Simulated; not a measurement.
The calculation used an electronic-structure code, DFT PBE, scalar-relativistic, plane waves, PAW. Settings: cutoff 420 eV, Γ-centred meshes spaced at most about 0.3 Å⁻¹, and about 0.25 Å⁻¹ or finer for metals (2π included), Gaussian smearing. No spin polarisation.

All energies are static (0 K, no zero-point motion).

Two relaxed structures of LuHf₄O:

A.

```
Lu Hf O
1.0
     3.01243    0.00000    0.00000
     0.00000    3.01243    0.00000
     0.00000    0.00000   13.45250
Lu Hf O
1 4 1
Direct
  0.00000 0.00000 0.50000
  0.50000 0.50000 0.31816
  0.50000 0.50000 0.89445
  0.50000 0.50000 0.10555
  0.50000 0.50000 0.68184
  0.00000 0.00000 0.00000
```

B.

```
Lu Hf O
1.0
     7.05080    0.00000    0.00000
    -3.52540    6.10618    0.00000
     0.00000    0.00000    3.16453
Lu Hf O
1 4 1
Direct
  0.00000 0.00000 0.00000
  0.33333 0.66667 0.00000
  0.52550 0.47450 0.50000
  0.52550 0.05100 0.50000
  0.94900 0.47450 0.50000
  0.66667 0.33333 0.00000
```

Question: Which would you expect to be lower, and how large is the difference?

Answer: B is lower, by 38 meV/atom. A has space group P4/mmm (No. 123), 20.3 Å³/atom and no gap on its mesh; B has space group P-6m2 (No. 187), 22.7 Å³/atom and no gap. Counting Hf or Lu atoms around O (for each partner element, those within 1.25 times its shortest distance or 1.15 times the sum of covalent radii, where it is the nearest in units of that sum or under 1.3), A has O 8 and B has O 6. The lower one is the more open, so pressure narrows the difference. In A, Lu is surrounded by 4 Lu at 3.01 Å and 8 Hf at 3.24 Å; Hf on its first site is surrounded by 5 Hf at 2.86–3.01 Å and 4 Lu at 3.24 Å; around O lie 8 Hf at 2.56 Å and 4 O at 3.01 Å; 1 more site not described. In B, around Lu lie 2 Lu at 3.16 Å, 15 Hf at 3.88–4.07 Å and 3 O at 4.07 Å; around Hf on a site of symmetry -6m2 lie 6 Hf at 2.83 Å and 2 Hf at 3.16 Å; O has 6 Hf at 2.34 Å; 1 more site not described. Both come from invented guesses.

Spin–orbit coupling, which can matter for Hf, is left out. A magnetic state wasn't ruled out in cells without spin, among them P4/mmm, P-6m2. Cells relaxed within their symmetry can be saddle points.
